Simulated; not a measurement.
# YbCuAs2: the cost of one run

Computed with an electronic-structure code (DFT PBE+U (U_eff = 6 eV on Yb 4f), scalar-relativistic, plane waves, PAW, unless a step's input says otherwise).

These runs use a low cutoff (300 eV) and a coarse mesh on purpose, to show what cheap settings give: their numbers aren't properties of the material.

### 1 The starting structure

The structure is tetragonal, space group P4/nmm (No. 129). Conventional cell: a = 3.842 Å, b = 3.842 Å, c = 9.743 Å, α = 90.00°, β = 90.00°, γ = 90.00°. Yb (site symmetry 4mm) is surrounded by 8 As at 2.88 to 3.00 Å and 4 Cu at 3.21 Å. Around Cu (site symmetry -4m2) lie 4 As at 2.51 Å and 4 Cu at 2.72 Å. As (site symmetry -4m2) is surrounded by 4 As at 2.72 Å and 4 Yb at 3.00 Å. Around As (site symmetry 4mm) lie 4 Cu at 2.51 Å and 4 Yb at 2.88 Å.

As a file:

```
Yb Cu As
1.0
     3.84200    0.00000    0.00000
     0.00000    3.84200    0.00000
     0.00000    0.00000    9.74300
Yb Cu As
2 2 4
Direct
  0.50000 0.00000 0.23624
  0.00000 0.50000 0.76376
  0.00000 0.00000 0.50000
  0.50000 0.50000 0.50000
  0.00000 0.00000 0.00000
  0.50000 0.50000 0.00000
  0.00000 0.50000 0.33484
  0.50000 0.00000 0.66516
```

### 2 Relaxing cell and atoms

input.yaml reads:

```yaml
crystal:
  lattice:
    - [3.842, 0.0, 0.0]
    - [0.0, 3.842, 0.0]
    - [0.0, 0.0, 9.743]
  atoms:
    - { symbol: Yb, position: [0.5, 0.0, 0.23624] }
    - { symbol: Yb, position: [0.0, 0.5, 0.76376] }
    - { symbol: Cu, position: [0.0, 0.0, 0.5] }
    - { symbol: Cu, position: [0.5, 0.5, 0.5] }
    - { symbol: As, position: [0.0, 0.0, 0.0] }
    - { symbol: As, position: [0.5, 0.5, 0.0] }
    - { symbol: As, position: [0.0, 0.5, 0.33484] }
    - { symbol: As, position: [0.5, 0.0, 0.66516] }
basis:
  ecutwfc: 300
  ecutrho_ratio: 4
kpoints:
  mp_grid: { grid: [4, 4, 2] }
hamiltonian:
  xc: pbe
  hubbard: { sites: [{ species: Yb, l: f, u_eff: 6.0 }] }
scf:
  occupations: { method: gaussian, width: 0.05 }
output:
  forces: true
  stress: true
  eigenvalues: true
  populations: true
relax:
  f_tol: 0.01
  max_steps: 60
  cell: { stress_tol: 0.04 }
```

On the command line:

```
> dft run input.yaml --threads 2 --pin off --max-ram 5120MiB --backend cpu --events-out ev --progress --plain --runs-dir out
```

**Question.** How long does this run take on 2 threads of Intel Xeon 6975P-C (Granite Rapids), shared host, and how much memory does it need?

About 1.8 min, with a peak of 0.61 GiB.
